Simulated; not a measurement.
# A trial form of Hf₆F

Theory: DFT PBE, scalar-relativistic, plane waves, PAW. Cutoff 420 eV, Gaussian smearing, Γ-centred meshes. Cell and atoms relax first on a coarse mesh, the cell is then made exact in the group found at 0.06 to 0.08 Å, and last on a converged mesh; the steps can't lower the symmetry of their start. No spin polarisation.

The guess for Hf₆F was proposed by analogy with related compounds (R-3, No. 148). Its size is a guess.

```cif
data_structure
_symmetry_space_group_name_H-M 'R-3:H'
_symmetry_Int_Tables_number 148
_cell_length_a 5.4500
_cell_length_b 5.4500
_cell_length_c 15.0000
_cell_angle_alpha 90.000
_cell_angle_beta 90.000
_cell_angle_gamma 120.000
_cell_volume 385.85
loop_
_atom_site_label
_atom_site_type_symbol
_atom_site_symmetry_multiplicity
_atom_site_Wyckoff_symbol
_atom_site_fract_x
_atom_site_fract_y
_atom_site_fract_z
_atom_site_occupancy
Hf1 Hf 18 f 0.34000 0.34000 0.08300 1
F1 F 3 a 0.00000 0.00000 0.00000 1
```

Formation energies are uncorrected and refer to the elements' standard structures at the same level (F₂ as a molecule).

Question: Which structure results?

Answer: The symmetry stays R-3 (No. 148). The volume per atom grows by 10.2 %, from 18.4 to 20.2 Å³. The shortest distance goes from 2.23 Å (Hf–F) to 2.38 Å (Hf–F). Conventional cell: a = 5.619 Å, c = 15.545 Å. Around Hf lie 1 F at 2.38 Å and 12 Hf at 3.06–3.36 Å; F has 6 Hf at 2.38 Å.

```
Hf F
1.0
     2.80944    1.62203    5.18166
    -2.80944    1.62203    5.18166
     0.00000   -3.24406    5.18166
Hf F
6 1
Cartesian
  0.9736 -1.5636 6.5528
  -1.8409 -0.0613 6.5528
  0.8673 1.6249 6.5528
  -0.9736 1.5636 8.9922
  1.8409 0.0613 8.9922
  -0.8673 -1.6249 8.9922
  0.0000 0.0000 0.0000
```

Question: How does it come out in energy, and is it a metal?

Answer: The formation energy is −0.48 eV/atom. The gap on the 6×6×6 mesh of the 7-atom cell is 0 eV (a metal).

The last run used Gaussian smearing of 0.10 eV. Spin–orbit coupling, which can matter for Hf, is left out. The cell is a metal run without spin; a magnetic state may lie lower. A structure relaxed within its symmetry needn't be a true minimum. Another cell of the same search, in P-31m, lies 15 meV/atom lower, so this cell isn't the stable form at this level.

Run times: 3 of the runs behind this (PBE cell relaxation; inputs of 7 atoms) took 33 s to 2.4 min of wall time each, on one thread of Intel Xeon 6975P-C (Granite Rapids). Launch command: `dft run input.yaml --threads 1 --pin off --max-ram 2560MiB --backend cpu --events-out ev --progress --plain --runs-dir out`. The hosts were shared with other jobs. The program was a development build.
